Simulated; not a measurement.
A single-point calculation of a 10-atom cell of AlBO3 built on β-Ga2O3 with the program, at the level r2SCAN. Cell and atoms come from a relaxation with r2SCAN.

```yaml
crystal:
  lattice:
    - [5.0662474245, -1.4025406254, -1.0502315048]
    - [5.0662474245, 1.4025406254, -1.0502315048]
    - [-2.113854055, 0.0, 6.4202474336]
  atoms:
    - { symbol: Al, position: [0.6917111223, 0.6917111223, 0.1906669106] }
    - { symbol: B, position: [0.3147675619, 0.3147675619, 0.8264256087] }
    - { symbol: Al, position: [0.0094053684, 0.0094053684, 0.7011077758] }
    - { symbol: B, position: [0.9633068524, 0.9633068524, 0.2314502306] }
    - { symbol: O, position: [0.5519270206, 0.5519270206, 0.2761290748] }
    - { symbol: O, position: [0.4095782455, 0.4095782455, 0.7215382396] }
    - { symbol: O, position: [0.1677067411, 0.1677067411, 0.6778148378] }
    - { symbol: O, position: [0.8901941681, 0.8901941681, 0.3665140048] }
    - { symbol: O, position: [0.8612489792, 0.8612489792, 0.9829833587] }
    - { symbol: O, position: [0.1401539404, 0.1401539404, 0.0253699585] }
kpoints:
  mp_grid: { grid: [10, 10, 4] }
  band_path:
    path:
      - [0.0, 0.0, 0.0]
      - [-0.2744624712, 0.2744624712, 0.0]
      - [-0.7255375288, -0.2744624712, 0.0]
      - [-0.5, -0.5, 0.0]
      - [-0.5, -0.5, 0.5]
      - [-0.7442260585, -0.2557739415, 0.5]
      - [-0.2557739415, 0.2557739415, 0.5]
      - [0.0, 0.0, 0.5]
      - [-0.5, 0.0, 0.5]
    npoints: 1
hamiltonian:
  xc: r2scan
scf:
  occupations: { method: fixed }
  n_extra_bands: 6
output:
  forces: true
  stress: true
  eigenvalues: true
```

Some lines of the output have been replaced by numbered gaps.
```
Pseudopotential: Al, paw, valence charge 3, recommended cutoff 500 eV (meta_gga)
Pseudopotential: B, paw, valence charge 3, recommended cutoff 500 eV (meta_gga)
Pseudopotential: O, paw, valence charge 6, recommended cutoff 500 eV (meta_gga)
Functional definition: r2SCAN
Crystal: 10 atoms, lattice volume = 85.012 Å³
Basis set: ecut = 500 eV, 2157 PW (Γ), FFT grids on a1−a2, a2, a1+a3
Bands: 30, of which v1, the nominal top of the filled ones, is band 24 counted from 1 (23 counted from 0)
[1]
Free energy (F): -4816.497755 eV
[2]
--- Forces (eV/Å), atoms counted from 1 ---
  atom   1  Al      0.00161      0.00000    -0.00383
  atom   2  B     -0.00257      0.00000      0.00269
  atom   3  Al    -0.00333      0.00000    -0.00045
  atom   4  B     -0.00124      0.00000      0.00274
  atom   5  O       0.00120      0.00000      0.00011
  atom   6  O       0.00292      0.00000    -0.00245
  atom   7  O       0.00065      0.00000    -0.00281
  atom   8  O     -0.00100      0.00000    -0.00042
  atom   9  O       0.00186      0.00000    -0.00007
  atom  10  O       0.00018      0.00000      0.00438
--- Stress (GPa, compression-positive) ---
[3]
--- Band table (eV; the first three rows and the last of 117) ---
[4]
```

The rows of the band table are 0: (0, 0, 0) = Γ, 1: (0, 0, 1/4), 2: (0, 0, -1/2) = A, 116: (-1/2, -1/2, -1/2) = M₂.

Task: Fill in the blanks. They hold the stress, the Fermi energy and the band table, the symmetry found.

Result:
```
[1]
Symmetry: 2 space group operations
Space group: Cm (ITA 8)
[2]
Fermi energy:    6.542059 eV
[3]
        0.019268       0.000000      -0.005281
        0.000000       0.000747       0.000000
       -0.005240       0.000000       0.016777
  P = ⅓ Tr σ = 0.0123 GPa (0.123 kbar)
[4]
  k-point 0: bands = […, 4.0742, 5.1147, 5.3776, 5.7322, 6.3479, 6.5345, 11.6063, 13.1880, 13.5940, 14.6491, …]
  k-point 1: bands = […, 4.2393, 4.7797, 5.3668, 5.6752, 6.0535, 6.4926, 11.9094, 13.2393, 13.8465, 14.5949, …]
  k-point 2: bands = […, 4.1253, 4.8417, 5.3563, 5.3620, 5.8522, 6.4493, 12.1533, 13.4745, 14.1143, 14.4795, …]
  k-point 116: bands = […, 3.9419, 4.7809, 5.1382, 5.3651, 6.2411, 6.5421, 12.8180, 13.3724, 13.9495, 14.6755, …]
```
Only the leading digits can be foreseen; the rest is this run's record.

r2SCAN gives an indirect gap of 5.06 eV, from M₂ to Γ; the least direct gap is 5.07 eV at Γ. Least and direct gap differ so little that the kind isn't settled. Edges are sought over the mesh and the listed points. The mean stress is close to zero (0.01 GPa).

Command: `dft run input.yaml --threads 4 --pin off --max-ram 6451MiB --backend cpu --events-out ev --progress --plain --runs-dir out`.

Task: What wall time did it need on 4 threads of Arm Neoverse V2 (shared host), and how much host memory at the peak?

Result: About 22 s, with a peak of 0.69 GiB.

No spin polarisation and no zero-point or thermal motion; the cell was built from a prototype and may be hypothetical.
